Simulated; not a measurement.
The calculation used an electronic-structure code, DFT PBE, scalar-relativistic, plane waves, PAW. All cells share a 420 eV cutoff and Γ-centred k meshes spaced about 0.3 Å⁻¹ or finer (0.25 for metals, 2π included). No spin polarisation.

Relaxed structures of Ca3TlRh, with energies over the first row. Coordination counts all near atoms (those within 1.25 times the shortest distance at each site; a plus sign parts nearer from farther groups; a slash parts the counts of unlike sites).

```
#                        form                    sites  V (Å³/atom)             coordination  ΔE (meV/atom)
1  antiperovskite type, Pm-3m      Ca 3d; Tl 1b; Rh 1a         32.9      Ca 2, Tl 12+8, Rh 6              0
2                         P-1  Ca 2i, 1g; Tl 1e; Rh 1b         29.4    Ca 4/2+4, Tl 10, Rh 6             12
3                        I4mm  Ca 4b, 2a; Tl 2a; Rh 2a         31.5       Ca 1/2, Tl 1, Rh 6             15
4                        P4mm  Ca 2c, 1b; Tl 1a; Rh 1a         30.3  Ca 2+6/12+4, Tl 1, Rh 5             55
```

A further structure, relaxed alike:

```cif
data_structure
_symmetry_space_group_name_H-M 'P6_3/mmc'
_symmetry_Int_Tables_number 194
_cell_length_a 7.8545
_cell_length_b 7.8545
_cell_length_c 5.6685
_cell_angle_alpha 90.000
_cell_angle_beta 90.000
_cell_angle_gamma 120.000
_cell_volume 302.85
loop_
_atom_site_label
_atom_site_type_symbol
_atom_site_symmetry_multiplicity
_atom_site_Wyckoff_symbol
_atom_site_fract_x
_atom_site_fract_y
_atom_site_fract_z
_atom_site_occupancy
Ca1 Ca 6 h 0.82318 0.64637 0.75000 1
Tl1 Tl 2 d 0.66667 0.33333 0.25000 1
Rh1 Rh 2 a 0.00000 0.00000 0.00000 1
```

Q: Where does it fall in the ranking, and at what energy?

A: It is the lowest, 62 meV/atom below row 1, with space group P6_3/mmc (No. 194) and 30.3 Å³/atom. Counting all near atoms, this cell has Ca 2, Tl 6+6, Rh 8 and row 1 has Ca 2, Tl 12+8, Rh 6. Around Ca lie 2 Rh at 2.79 Å, 2 Tl at 3.54 Å, 6 Ca at 3.69–3.72 Å and 2 Tl at 3.93 Å; Tl has 6 Ca at 3.54 Å and 6 Ca at 3.93 Å; Rh has 6 Ca at 2.79 Å and 2 Rh at 2.83 Å.

For metals, differences of a few meV/atom aren't resolved. Spin–orbit coupling, which can matter for Tl, is left out. Trial moments fell under 0.15 μB along the way in P6_3/mmc, Pm-3m, P-1, I4mm and P4mm; another start might hold them. With atoms moved at random, the further cell (by 33 meV/atom) fell into a lower structure. Row 1, row 2, row 3 and row 4 had no clear such test and can be saddle points. Some candidate types were left out of the draw beforehand, so a known form may be missing.

Wall times, where recorded: PBE single point (5 runs, 5 to 10 atoms), 24 to 80 s each on one thread; PBE cell relaxation (5 runs, 5 to 10 atoms), 42 s to 8 min each on one thread; PBE phonon run, 12 min on 3 threads. They ran on Intel Xeon at 2.7 GHz. Launch command of the longest: `dft run input.yaml --threads 3 --pin off --max-ram 7680MiB --backend cpu --events-out ev --progress --plain --runs-dir out`. This isn't a like-for-like benchmark. The hosts were shared with other jobs. The program was a development build.
